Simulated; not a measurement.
Input

```yaml
crystal:
  lattice:
    - [5.6336939872, 0.0, 0.0]
    - [-2.8168469936, 4.8789221101, 0.0]
    - [0.0, 0.0, 3.329256388]
  atoms:
    - { symbol: Sb, position: [0.0, 0.0, 1.0] }
    - { symbol: Sb, position: [0.3333333333, 0.6666666667, 0.5] }
    - { symbol: Sb, position: [0.6666666667, 0.3333333333, 0.5] }
hamiltonian:
  xc: blyp
  pseudopotentials:
    kind: paw
    paw:
      Sb: "pseudopotentials/Sb.paw"
basis:
  ecutwfc: 420
  fft_grid_basis: typed
kpoints:
  mp_grid: { grid: [7, 7, 11], shift: [0, 0, 0] }
magnetization:
  spin_polarized: false
scf:
  occupations: { method: fermi_dirac, width: 0.1 }
  lower_state_search: "off"
output:
  stress: true
  write_density: true
  write_potential: true
  elf: true
  volumetric_format: npy
```

Output

```
Engine: dft, aarch64-unknown-linux-gnu
Pseudopotentials: kind: paw
Pseudopotential: Sb, paw, valence charge 15, recommended cutoff 420 eV (normal) 
Functional definition: BLYP
  parameter beta = 0.0042
  parameter a = 0.04918
  parameter b = 0.132
  parameter c = 0.2533
  parameter d = 0.349
  exchange = b88_x(beta = beta)
  correlation = lyp_c(a = a, b = b, c = c, d = d)
Crystal: 3 atoms, lattice volume = 91.509 Å³
Basis set: ecut = 420 eV, 1799 PW (Γ), exchange–correlation on 80×80×48 points (8 copies of the dense FFT grid, shifted against one another)
Bands: 27, of which v1, the nominal top of the filled ones, is band 23 counted from 1 (22 counted from 0)
Symmetry: 24 space group operations
Space group: P6/mmm (ITA 191), of the structure as read, at distance tolerance 4.5e-5 Å
k-points: 48 of 539
Non-local potential: Sb, projectors of the file, l = 0: 2, l = 1: 2, l = 2: 2, l = 3: 2
PAW form: soft (Blöchl's): semilocal exchange-correlation on the pseudo side does not see the compensation charge
PAW frozen core: Sb, regenerated for the run's functional, and the local potential with it (the file was generated under x = pbe(κ = 0.804, μ = 0.2195149727645171), c = pbe(β = 0.06672455060314922))
PAW one-centre angular grid: Sb, 590 points (default); XC on 64 Gauss nodes
Initial density: superposition of atomic densities (neutral atoms: chi_scale 0, normalization atom), corrected by the library's trained network
Initial wavefunctions: pseudopotential atomic-orbital guess
Functional: x = b88, c = lyp
SCF iter   1: F=—  HF=-19502.490259 eV  |F-HF|=—  |Δ(HF+E_count)|=         —  Δρ=6.87e-3  dr2=4.70e-2  ethr=1.77e-3  ⟨swp⟩=6.4  Hψ=5531  notcnv=0
SCF iter   2: F=—  HF=-19502.480498 eV  |F-HF|=—  |Δ(HF+E_count)|=   9.76e-3  Δρ=4.43e-3  dr2=1.95e-2  ethr=1.04e-4  ⟨swp⟩=1.6  Hψ=1717  notcnv=0
SCF iter   3: F=—  HF=-19502.476356 eV  |F-HF|=—  |Δ(HF+E_count)|=   4.14e-3  Δρ=9.80e-4  dr2=9.86e-4  ethr=4.34e-5  ⟨swp⟩=2.2  Hψ=1601  notcnv=0
SCF iter   4: F=—  HF=-19502.476265 eV  |F-HF|=—  |Δ(HF+E_count)|=   9.06e-5  Δρ=2.45e-4  dr2=6.08e-5  ethr=2.19e-6  ⟨swp⟩=2.0  Hψ=2387  notcnv=0
SCF iter   5: F=—  HF=-19502.476278 eV  |F-HF|=—  |Δ(HF+E_count)|=   1.35e-5  Δρ=7.91e-5  dr2=4.71e-6  ethr=1.35e-7  ⟨swp⟩=3.0  Hψ=2630  notcnv=0
SCF iter   6: F=—  HF=-19502.476285 eV  |F-HF|=—  |Δ(HF+E_count)|=   6.27e-6  Δρ=2.24e-5  dr2=5.94e-7  ethr=1.05e-8  ⟨swp⟩=2.1  Hψ=2050  notcnv=0
SCF iter   7: F=-19502.476286 eV  HF=-19502.476286 eV  |F-HF|=1.63e-8  |Δ(HF+E_count)|=   8.75e-7  Δρ=7.53e-6  dr2=4.64e-8  ethr=2.22e-10  ⟨swp⟩=10.2  Hψ=8928  notcnv=0
SCF 1 converged in 7 iterations: F = -19502.476286 eV  dr2 = 4.64e-8
SCF converged after 7 iterations
Free energy (F): -19502.476286 eV
Harris-Foulkes:  -19502.476286 eV  (|F-HF|=1.63e-8)
Internal energy: -19502.389863 eV  (E = F + TS)
E sigma→0 (E₀):  -19502.433074 eV
Entropy (-TS):   -0.086423 eV (-28.808 meV/atom)
Fermi energy:    10.142514 eV
--- Per-component energies (eV) ---
  E_band       = -492.928597
  E_kinetic    = 620.006371
  E_local      = -4610.462116  (includes V_loc(G=0)·N_el)
  E_nonlocal   = 1073.366449
  E_hartree    = 2085.328551
  E_xc         = -408.689842
  E_vxc        = -279.100464  (∫ρ·V_xc dr)
  E_paw        = -13776.145777  (= ΣΔE_a)
  E_vpaw       = -1467.384401  (= ΣTr[D̂ρ^β])
  E_aug_tail   = -0.000005  (compensation charges beyond the density's cutoff)
  E_ewald      = -4485.579544
  E_core_change = -0.213950  (= ΣΔE_core)
  E_smearing   = -0.086423  (= −TS)
  E_closure    = 0.000000  (closes the sum)
  Σ components = -19502.476286   (vs F -19502.476286, Δ=0.00e0)
--- Stress (GPa, compression-positive) ---
       -0.185296      -0.000000       0.000000
       -0.000000      -0.185296       0.000000
        0.000000       0.000000       0.140658
  P = ⅓ Tr σ = -0.0766 GPa (-0.766 kbar)
--- Band table (eV; the first three rows and the last of 48) ---
  k-point 0: bands = ["-19.0828", "-19.0541", "-19.0541", "-19.0427", "-19.0211", "-19.0211", "-19.0188", "-19.0188", "-19.0047", "-19.0047", "-18.9969", "-18.9441", "-18.9441", "-18.9399", "-18.9399", "-1.8743", "1.6970", "1.9066", "6.7872", "6.7872", "7.0497", "7.0497", "11.7029", "14.3876", "14.3876", "14.8763", "14.8809"]
  k-point 1: bands = ["-19.0767", "-19.0539", "-19.0539", "-19.0364", "-19.0234", "-19.0234", "-19.0191", "-19.0191", "-19.0062", "-19.0062", "-18.9906", "-18.9436", "-18.9436", "-18.9414", "-18.9414", "-1.7701", "1.7648", "2.0019", "6.8772", "6.8772", "7.1614", "7.1614", "10.7213", "14.0273", "14.0380", "14.3057", "14.3057"]
  k-point 2: bands = ["-19.0602", "-19.0534", "-19.0534", "-19.0295", "-19.0295", "-19.0199", "-19.0199", "-19.0195", "-19.0102", "-19.0102", "-18.9739", "-18.9455", "-18.9455", "-18.9423", "-18.9423", "-1.4610", "1.9447", "2.2817", "7.1363", "7.1363", "7.4935", "7.4935", "9.0478", "12.3270", "12.3760", "13.9574", "13.9574"]
  k-point 47: bands = ["-19.0727", "-19.0490", "-19.0477", "-19.0384", "-19.0366", "-19.0332", "-19.0215", "-18.9961", "-18.9841", "-18.9791", "-18.9589", "-18.9578", "-18.9417", "-18.9409", "-18.9186", "1.4286", "1.9730", "2.0077", "5.7240", "6.1755", "6.6473", "9.3584", "9.7497", "10.8746", "10.9352", "11.5516", "13.9305"]
```

Timing: the BLYP equation of state behind this (3 atoms in its input) took 4.8 s on 2 threads of Arm Neoverse V1. The host was shared, so the time is rough. The program was a development build.
